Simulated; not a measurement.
**Energy ranking of Zr₂Cl structures**

Method: DFT PBE, scalar-relativistic, plane waves, PAW. All cells share a 420 eV cutoff and Γ-centred k meshes spaced at most about 0.3 Å⁻¹ (about 0.25 or finer for metals, 2π included). Spin is collinear in cells that carry moments; the others ran without spin or lost their moments.

The zero of energy is the elements' standard structures at the same level (Cl₂ as a molecule); no fitted shifts are applied.

All energies are static (0 K, no zero-point motion). Only the structures computed here compete, so a lower one can exist. The k mesh leaves some 4 meV/atom of noise in the energy of each metallic cell. Weakly bound directions are ill-defined at this level, which has no dispersion term (Pmma), and this can change margins and order among such cells. In R3m, P-3m1 at 21.5 Å³/atom, Fm-3m, P4/mmm, P6/mmm at 22.6 Å³/atom an odd number of electrons in the primitive cell allows no gap without spin; a larger cell or a magnetic state could open one. A magnetic state wasn't ruled out in cells without spin, among them R3m, P-3m1 at 21.5 Å³/atom, Fm-3m, P4/mmm, P6/mmm at 22.6 Å³/atom. Another magnetic order may lie lower.

Invented guesses were relaxed alike, and ends that match in structure, energy and magnetic state were merged. ΔE counts from the first row. Coordination counts Cl atoms around Zr (those within 1.25 times the shortest such distance or 1.15 times the sum of covalent radii, 1.27 where that leaves under three; a plus sign parts nearer from farther groups; the shortest distance is added where it exceeds 1.18 times the sum of covalent radii; a slash parts the counts of unlike sites). The ends were matched against large subsets of the Crystallography Open Database and the Materials Project, so a missing match doesn't prove that a structure is unreported.

```tsv
#	reached from	type and space group	atoms	Å³/atom	coordination	ΔE (meV/atom)	gap on mesh (eV)	moments	in databases
1	a cell proposed by chemical analogy	R-3m (No. 166)	6	24.5	Zr 3/3+3 from 4.7 Å	0	0.00	none	no match
2	a cell proposed by chemical analogy	P-3m1 (No. 164)	6	24.5	Zr 3/3+3 from 4.7 Å	0	0.00	none	no match
3	2H molybdenite type (P6_3/mmc)	anti-2H molybdenite, P6_3/mmc (No. 194)	6	20.4	Zr 3	202	0.00	none	no match
4	3R molybdenite type (R3m)	anti-3R molybdenite, R3m (No. 160)	3	20.6	Zr 3	234	0.00	none	no match
5	a cell proposed by chemical analogy	P6_3/mmc (No. 194)	6	20.5	Zr 3	258	0.00	none	no match
6	random cell with space group Pmma	Pmma (No. 51)	6	33.6	Zr 1	631	0.00	none	no match
7	Cu2As type (P4/nmm)	P4/nmm (No. 129)	6	19.8	Zr 4/5	728	0.00	none	no match
8	YCd2 type (P-3m1)	P-3m1 (No. 164)	3	21.5	Zr 3	839	0.00	none	no match
9	Li2S type (Fm-3m)	anti-fluorite, Fm-3m (No. 225)	3	20.7	Zr 4	904	0.00	none	no match
10	random cell	P4/mmm (No. 123)	3	20.8	Zr 4	934	0.00	none	no match
11	BaGa2 type (P6mm), changed on relaxing	P6/mmm (No. 191)	3	22.6	Zr 3	1114	0.00	none	no match
12	SmMg2 type (Fd-3m)	Fd-3m (No. 227)	6	24.4	Zr 6 from 3.5 Å	1334	0.00	none	no match
13	DyHg2 type (P6/mmm)	P6/mmm (No. 191)	3	22.9	Zr 6 from 3.3 Å	1365	0.00	parallel, 0.5 μB	no match
14	random cell	anti-beta-cristobalite, Fd-3m (No. 227)	6	54.1	Zr 2	2402	0.00	none	no match
```

The first two are tied within the noise. The first: Space group R-3m (No. 166), trigonal, a = 3.341 Å, c = 45.564 Å. Around Zr on its first site lie 3 Cl at 2.62 Å, 3 Zr at 3.15 Å and 6 Zr at 3.34 Å; Zr on its second site is surrounded by 12 Zr at 3.15–3.34 Å; Cl has 3 Zr at 2.62 Å. Its energy over the elements is −0.83 eV/atom. A negative formation energy is needed for stability but isn't enough: competing phases decide. An observed structure of this formula, if there is one, may be missing.

```cif
data_structure
_symmetry_space_group_name_H-M 'R-3m:H'
_symmetry_Int_Tables_number 166
_cell_length_a 3.3405
_cell_length_b 3.3405
_cell_length_c 45.5637
_cell_angle_alpha 90.000
_cell_angle_beta 90.000
_cell_angle_gamma 120.000
_cell_volume 440.33
loop_
_atom_site_label
_atom_site_type_symbol
_atom_site_symmetry_multiplicity
_atom_site_Wyckoff_symbol
_atom_site_fract_x
_atom_site_fract_y
_atom_site_fract_z
_atom_site_occupancy
Zr1 Zr 6 c 0.33333 0.66667 0.74934 1
Zr2 Zr 6 c 0.66667 0.33333 0.69482 1
Cl1 Cl 6 c 0.00000 0.00000 0.78839 1
```

The second: Space group P-3m1 (No. 164), trigonal, a = 3.341 Å, c = 15.212 Å. Zr on its first site has 3 Cl at 2.62 Å, 3 Zr at 3.15 Å and 6 Zr at 3.34 Å; Zr on its second site has 12 Zr at 3.15–3.34 Å; Cl has 3 Zr at 2.62 Å. Counting Cl atoms around Zr, the first and the second both have Zr 3/3+3 from 4.7 Å. Cells relaxed within their symmetry can be saddle points.
